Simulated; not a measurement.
The calculation used an electronic-structure code, DFT PBE, scalar-relativistic, plane waves, PAW. Several structures of Ga2P3 were relaxed, and the powder pattern of one of them was computed from 10° to 70° in 2θ (λ = 1.5406 Å; lines under 1 % are left out).

Cu Kα1 powder pattern (kinematic, no thermal factors).
| 2θ (°) | relative intensity |
| --- | --- |
| 21.31 | 13 |
| 26.17 | 100 |
| 30.31 | 7 |
| 37.35 | 5 |
| 43.40 | 99 |
| 48.84 | 2 |
| 51.39 | 46 |
| 53.86 | 2 |
| 58.57 | 2 |
| 63.06 | 16 |
| 67.37 | 1 |
| 69.48 | 18 |

Task: Which structure gives it?
A.

```
Ga P
1.0
     3.87106    0.00000    0.00000
    -1.93553    3.35244    0.00000
     0.00000    0.00000    8.09823
Ga P
2 3
Direct
  0.33333 0.66667 0.15475
  0.66667 0.33333 0.84525
  0.00000 0.00000 0.00000
  0.33333 0.66667 0.46244
  0.66667 0.33333 0.53756
```

B.

```
Ga P
1.0
     3.37335    0.00000    0.00000
     0.00000    3.37335    0.00000
     0.00000    0.00000    7.85759
Ga P
2 3
Cartesian
  1.6867 0.0000 2.9671
  0.0000 1.6867 4.8905
  0.0000 0.0000 0.0000
  1.6867 0.0000 6.3180
  0.0000 1.6867 1.5396
```

C.

```
Ga P
1.0
     5.89220    0.00000    0.00000
     0.00000    5.89220    0.00000
     0.00000    0.00000    5.89220
Ga P
4 6
Direct
  0.25000 0.25000 0.25000
  0.25000 0.75000 0.75000
  0.75000 0.75000 0.25000
  0.75000 0.25000 0.75000
  0.00000 0.50000 0.50000
  0.00000 0.50000 0.00000
  0.50000 0.00000 0.50000
  0.00000 0.00000 0.50000
  0.50000 0.00000 0.00000
  0.50000 0.50000 0.00000
```

D.

```
Ga P
1.0
     2.63915    1.52372    8.68332
    -2.63915    1.52372    8.68332
     0.00000   -3.04743    8.68332
Ga P
4 6
Direct
  0.34599 0.34599 0.34599
  0.15401 0.15401 0.15401
  0.84599 0.84599 0.84599
  0.65401 0.65401 0.65401
  0.75000 0.50366 0.99634
  0.99634 0.75000 0.50366
  0.50366 0.99634 0.75000
  0.49634 0.00366 0.25000
  0.00366 0.25000 0.49634
  0.25000 0.49634 0.00366
```

Result: C. Its strongest line, at 2θ = 26.17°, has d = λ/(2 sin θ) = 3.402 Å and is the (1 1 1) reflection of the conventional Pn-3m cell with a = 5.892 Å. The others have their strongest lines at 28.8° (A); 35.0° (B); 39.9° (D).

The cells needn't be stable.
